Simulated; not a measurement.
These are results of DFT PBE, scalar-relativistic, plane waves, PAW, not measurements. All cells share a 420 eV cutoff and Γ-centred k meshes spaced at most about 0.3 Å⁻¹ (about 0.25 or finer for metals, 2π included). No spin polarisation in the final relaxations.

All energies are static (0 K, no zero-point motion).

Two relaxed structures of Ga2SnSe2:

A.

```yaml
crystal:
  lattice:
    - [3.91811, 0.00000, 0.00000]
    - [0.00000, 3.91811, 0.00000]
    - [0.00000, 0.00000, 8.10251]
  atoms:
    - { symbol: Ga, position: [0.00000, 0.00000, 0.66090] }
    - { symbol: Ga, position: [0.00000, 0.00000, 0.33910] }
    - { symbol: Sn, position: [0.00000, 0.00000, 0.00000] }
    - { symbol: Se, position: [0.50000, 0.50000, 0.34248] }
    - { symbol: Se, position: [0.50000, 0.50000, 0.65752] }
```

B.

```yaml
crystal:
  lattice:
    - [4.62361, 0.00000, 0.00000]
    - [-2.31181, 4.00417, 0.00000]
    - [0.00000, 0.00000, 8.30428]
  atoms:
    - { symbol: Ga, position: [0.33333, 0.66667, 0.96495] }
    - { symbol: Ga, position: [0.66667, 0.33333, 0.96495] }
    - { symbol: Sn, position: [0.00000, 0.00000, 0.76139] }
    - { symbol: Se, position: [0.00000, 0.00000, 0.45497] }
    - { symbol: Se, position: [0.00000, 0.00000, 0.15360] }
```

Question: Which is lower in energy, and by how much?

Answer: A is lower, by 197 meV/atom. A has space group P4/mmm (No. 123), 24.9 Å³/atom and no gap on its mesh; B has space group P6mm (No. 183), 30.7 Å³/atom and no gap. Counting Se atoms around Ga and Sn (those within 1.25 times the shortest such distance or 1.15 times the sum of covalent radii, 1.27 where that leaves under three; a plus sign parts nearer from farther groups; the shortest distance is added where it exceeds 1.18 times the sum of covalent radii), A has Ga 4, Sn 8 from 3.9 Å and B has Ga 3 from 3.1 Å, Sn 1+1. A and B both hold Se–Se pairs. The denser one is the lower, and pressure would at first widen the difference. In A, Ga is surrounded by 1 Ga at 2.61 Å, 1 Sn at 2.75 Å and 4 Se at 2.77 Å; around Sn lie 2 Ga at 2.75 Å; Se has 1 Se at 2.55 Å and 4 Ga at 2.77 Å. In B, Ga has 3 Ga at 2.67 Å, 3 Se at 3.10 Å and 3 Sn at 3.16 Å; Sn has 1 Se at 2.54 Å, 6 Ga at 3.16 Å and 1 Se at 3.26 Å; Se on its first site is surrounded by 1 Se at 2.50 Å and 1 Sn at 2.54 Å; 1 more site not described. Both come from invented guesses. A third cell relaxed alike, in P-3m1, lies 262 meV/atom below the lower of the two.

Cells relaxed within their symmetry can be saddle points.

Time and hardware: 3 of the runs behind this (PBE cell relaxation; inputs of 5 atoms) took 5.8 to 13 min of wall time each, on one thread of AMD EPYC (Zen 3). Launch command: `dft run input.yaml --threads 1 --pin off --max-ram 2560MiB --backend cpu --events-out ev --progress --plain --runs-dir out`. The hosts were shared with other jobs. The program was a development build.
